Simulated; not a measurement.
# HgO: LDA, GGA and meta-GGA on one cell

How much do pressure and electronic structure of HgO hang on the functional? The cell is held and solved under LDA, PBEsol, r²SCAN. Some runs scale the volume too.

Program: an electronic-structure code. Level of theory: DFT, scalar-relativistic, functionals as named in each step. These are calculated values, not measurements.

3 further runs of the same task are left out: 2 that didn't finish, 1 set aside as unsound or not needed.

### Step 1. The starting structure

It takes space group Fm-3m (No. 225, cubic). The conventional cell has a = 4.922 Å, b = 4.922 Å, c = 4.922 Å, α = 90.00°, β = 90.00°, γ = 90.00°. Hg (site symmetry m-3m) is surrounded by 6 O at 2.46 Å. O (site symmetry m-3m) has 6 Hg at 2.46 Å as nearest neighbours.

Coordinates:

```
Hg O
1.0
     0.00000    2.46094    2.46094
     2.46094    0.00000    2.46094
     2.46094    2.46094    0.00000
Hg O
1 1
Direct
  0.00000 0.00000 0.00000
  0.50000 0.50000 0.50000
```

Atoms are numbered in the order of the input: Hg1, O2.

### Step 2. LDA, LAPW

Contents of input.yaml:

```yaml
crystal:
  lattice:
    - [0.0, 2.4609401185, 2.4609401185]
    - [2.4609401185, 0.0, 2.4609401185]
    - [2.4609401185, 2.4609401185, 0.0]
  atoms:
    - { symbol: Hg, position: [0.0, 0.0, 0.0] }
    - { symbol: O, position: [0.5, 0.5, 0.5] }
kpoints:
  mp_grid: { grid: [13, 13, 13] }
  band_path:
    path:
      - [0.0, 0.0, 0.0]
      - [0.5, 0.0, 0.5]
      - [0.625, 0.25, 0.625]
      - [0.375, 0.375, 0.75]
      - [0.0, 0.0, 0.0]
      - [0.5, 0.5, 0.5]
      - [0.5, 0.25, 0.75]
      - [0.5, 0.0, 0.5]
    npoints: 5
scf:
  occupations: { method: fermi_dirac, width: 0.05 }
hamiltonian:
  xc: lda
  pseudopotentials: { kind: all_electron, lapw: { basis_error: 0.0005 } }
output:
  forces: true
  stress: true
  eigenvalues: true
```

Launch:

```
$ dft run input.yaml --threads 1 --pin off --max-ram 2048MiB --backend cpu --events-out ev --progress --plain --runs-dir out
```

### Step 3. LDA, PAW

Changes to input.yaml since step 2:

```diff
@@ -25,3 +25,3 @@
   xc: lda
-  pseudopotentials: { kind: all_electron, lapw: { basis_error: 0.0005 } }
+  pseudopotentials: { kind: paw }
 output:
@@ -30 +30,2 @@
   eigenvalues: true
+  efg: { contact_densities: true }
```

### Step 4. PBEsol, LAPW

Changes to input.yaml since step 3:

```diff
@@ -24,4 +24,4 @@
 hamiltonian:
-  xc: lda
-  pseudopotentials: { kind: paw }
+  xc: pbesol
+  pseudopotentials: { kind: all_electron, lapw: { basis_error: 0.0005 } }
 output:
@@ -30,2 +30 @@
   eigenvalues: true
-  efg: { contact_densities: true }
```

### Step 5. PBEsol, PAW

Changes to input.yaml since step 4:

```diff
@@ -25,3 +25,3 @@
   xc: pbesol
-  pseudopotentials: { kind: all_electron, lapw: { basis_error: 0.0005 } }
+  pseudopotentials: { kind: paw }
 output:
@@ -30 +30,2 @@
   eigenvalues: true
+  efg: { contact_densities: true }
```

### Step 6. PBEsol, LAPW, volume × 1.04

Contents of input.yaml:

```yaml
crystal:
  lattice:
    - [0.0, 2.4933246233, 2.4933246233]
    - [2.4933246233, 0.0, 2.4933246233]
    - [2.4933246233, 2.4933246233, 0.0]
  atoms:
    - { symbol: Hg, position: [0.0, 0.0, 0.0] }
    - { symbol: O, position: [0.5, 0.5, 0.5] }
kpoints:
  mp_grid: { grid: [13, 13, 13] }
scf:
  occupations: { method: fermi_dirac, width: 0.05 }
hamiltonian:
  xc: pbesol
  pseudopotentials: { kind: all_electron, lapw: { basis_error: 0.0005 } }
output:
  forces: true
  stress: true
  eigenvalues: true
```

### Step 7. PBEsol, PAW, volume × 1.04

Changes to input.yaml since step 6:

```diff
@@ -14,3 +14,3 @@
   xc: pbesol
-  pseudopotentials: { kind: all_electron, lapw: { basis_error: 0.0005 } }
+  pseudopotentials: { kind: paw }
 output:
@@ -19 +19,6 @@
   eigenvalues: true
+  efg: { contact_densities: true }
+  write_density: true
+  write_potential: true
+  elf: true
+  volumetric_format: npy
```

### Step 8. r²SCAN, LAPW

Contents of input.yaml:

```yaml
crystal:
  lattice:
    - [0.0, 2.4609401185, 2.4609401185]
    - [2.4609401185, 0.0, 2.4609401185]
    - [2.4609401185, 2.4609401185, 0.0]
  atoms:
    - { symbol: Hg, position: [0.0, 0.0, 0.0] }
    - { symbol: O, position: [0.5, 0.5, 0.5] }
kpoints:
  mp_grid: { grid: [13, 13, 13] }
  band_path:
    path:
      - [0.0, 0.0, 0.0]
      - [0.5, 0.0, 0.5]
      - [0.625, 0.25, 0.625]
      - [0.375, 0.375, 0.75]
      - [0.0, 0.0, 0.0]
      - [0.5, 0.5, 0.5]
      - [0.5, 0.25, 0.75]
      - [0.5, 0.0, 0.5]
    npoints: 5
scf:
  occupations: { method: fermi_dirac, width: 0.05 }
hamiltonian:
  xc: r2scan
  pseudopotentials: { kind: all_electron, lapw: { basis_error: 0.0005 } }
output:
  forces: true
  stress: true
  eigenvalues: true
```

### Step 9. r²SCAN, PAW

Changes to input.yaml since step 8:

```diff
@@ -25,3 +25,3 @@
   xc: r2scan
-  pseudopotentials: { kind: all_electron, lapw: { basis_error: 0.0005 } }
+  pseudopotentials: { kind: paw }
 output:
@@ -30 +30,2 @@
   eigenvalues: true
+  efg: { contact_densities: true }
```

### Step 10. r²SCAN, LAPW, volume × 1.04

Contents of input.yaml:

```yaml
crystal:
  lattice:
    - [0.0, 2.4933246233, 2.4933246233]
    - [2.4933246233, 0.0, 2.4933246233]
    - [2.4933246233, 2.4933246233, 0.0]
  atoms:
    - { symbol: Hg, position: [0.0, 0.0, 0.0] }
    - { symbol: O, position: [0.5, 0.5, 0.5] }
kpoints:
  mp_grid: { grid: [13, 13, 13] }
scf:
  occupations: { method: fermi_dirac, width: 0.05 }
hamiltonian:
  xc: r2scan
  pseudopotentials: { kind: all_electron, lapw: { basis_error: 0.0005 } }
output:
  forces: true
  stress: true
  eigenvalues: true
```

### Step 11. r²SCAN, PAW, volume × 1.04

Changes to input.yaml since step 10:

```diff
@@ -14,3 +14,3 @@
   xc: r2scan
-  pseudopotentials: { kind: all_electron, lapw: { basis_error: 0.0005 } }
+  pseudopotentials: { kind: paw }
 output:
@@ -19 +19,2 @@
   eigenvalues: true
+  efg: { contact_densities: true }
```

(Steps that only read results are left out.)

What does the calculation give? Wanted: pressure, LDA; pressure, PBEsol; pressure, r²SCAN; pressure, PBEsol, LAPW, volume × 1.04; pressure, r²SCAN, LAPW, volume × 1.04.

The runs gave:

| quantity | value |
| --- | --- |
| pressure, LDA (LAPW) | -10.72 GPa |
| pressure, PBEsol (LAPW) | -6.43 GPa |
| pressure, r²SCAN (LAPW) | -4.85 GPa |
| pressure, PBEsol, LAPW, volume × 1.04 | -9.95 GPa |
| pressure, r²SCAN, LAPW, volume × 1.04 | -8.71 GPa |

LAPW pressures run LDA (-10.7 GPa) < PBEsol (-6.4 GPa) < r²SCAN (-4.8 GPa); a lower pressure means a smaller equilibrium volume. Over the pairs set side by side here (LDA, PBEsol, PBEsol, r²SCAN, r²SCAN), PAW stays within 0.02 GPa of LAPW. Spin-orbit coupling is left out, though the cell holds Hg; in elements this heavy it can shift bands and gaps by tenths of an eV.

Cost: 10 timed runs behind this (inputs of 2 atoms) needed 6.3 to 41 s of wall time each (median 21 s), on one thread of Intel Xeon Platinum 8259CL (Skylake/Cascade Lake). The hosts were shared, so the times are rough. The program was a development build.
